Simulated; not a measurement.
Elements on the sites of an ideal fcc lattice, at a guessed lattice constant:

```
Cu Ge Rh Pd Au
1.0
    -5.98245    3.98830    1.99415
     5.98245    3.98830   -1.99415
    -1.99415   -3.98830   -5.98245
Cu Ge Rh Pd Au
4 4 4 4 4
Cartesian
  -1.9941 -1.9941 -3.9883
  0.0000 0.0000 0.0000
  0.0000 5.9824 -1.9941
  -1.9941 1.9941 0.0000
  0.0000 -1.9941 -5.9824
  1.9941 0.0000 -5.9824
  -1.9941 1.9941 -3.9883
  -3.9883 1.9941 -1.9941
  0.0000 0.0000 -3.9883
  1.9941 1.9941 -3.9883
  -1.9941 0.0000 -1.9941
  -3.9883 3.9883 0.0000
  0.0000 1.9941 -5.9824
  0.0000 3.9883 -3.9883
  0.0000 1.9941 -1.9941
  1.9941 3.9883 -1.9941
  -3.9883 0.0000 -3.9883
  -1.9941 3.9883 -1.9941
  0.0000 3.9883 0.0000
  -1.9941 5.9824 0.0000
```

Cell and atoms were relaxed without symmetry on coarser meshes and computed once more. Computed with an electronic-structure code, DFT PBE, scalar-relativistic, plane waves, PAW.

Cutoff 420 eV; k points 5×6×5 on the computed 20-atom cell (Γ-centred); Gaussian smearing, width 0.10 eV; no spin polarisation.

The relaxation ran on 2×2×2 (shifted) and then 4×4×3 k points with a smearing of 0.1 eV, from sites shaken by 0.02 Å.

Question: What does the relaxation give?

Answer: A volume of 15.33 Å³/atom and no gap on the mesh. It lies 0.13 eV/atom below the elements' standard states (static lattices, no corrections for gases). The atoms leave their sites by 0.28 Å (root mean square) and 0.61 Å at most, and the cell stretches by up to 3.7 % at fixed volume.

```xyz
20
Lattice="-6.0889 3.7697 1.8855 6.1324 3.8751 -1.9635 -2.1051 -3.7724 -5.8701" Properties=species:S:1:pos:R:3 pbc="T T T"
Cu   -2.1068   -1.8437   -3.8692
Cu    5.9435    3.9468   -1.9437
Cu   -0.0640    5.9719   -1.9699
Cu   -1.9970    1.9266   -0.0487
Ge   -0.3107   -2.1008   -5.9753
Ge    1.8919    0.4475   -5.9520
Ge   -1.5191    1.6674   -3.8818
Ge   -4.0687    1.7759   -1.6025
Rh    0.2438   -0.3824   -4.2427
Rh    2.0470    1.9177   -4.0058
Rh   -2.2023    0.1598   -2.0844
Rh   -4.0597    3.7920   -0.1469
Pd   -0.2060    2.1038   -5.8782
Pd    0.0344    4.1244   -3.9501
Pd    0.0624    1.8490   -2.0012
Pd    2.0709    3.8465   -1.8618
Au   -4.1783    0.0144   -3.9980
Au   -2.0175    3.7646   -2.1423
Au   -2.1240    0.0410   -5.8956
Au   -1.9768    5.8303   -0.1183
```

Spin-orbit coupling is left out, which matters for the bands of heavy elements.

Cost: 2 runs of about 30 core-minutes in all (earlier runs that led there not counted), on Arm Neoverse V1 (shared hosts).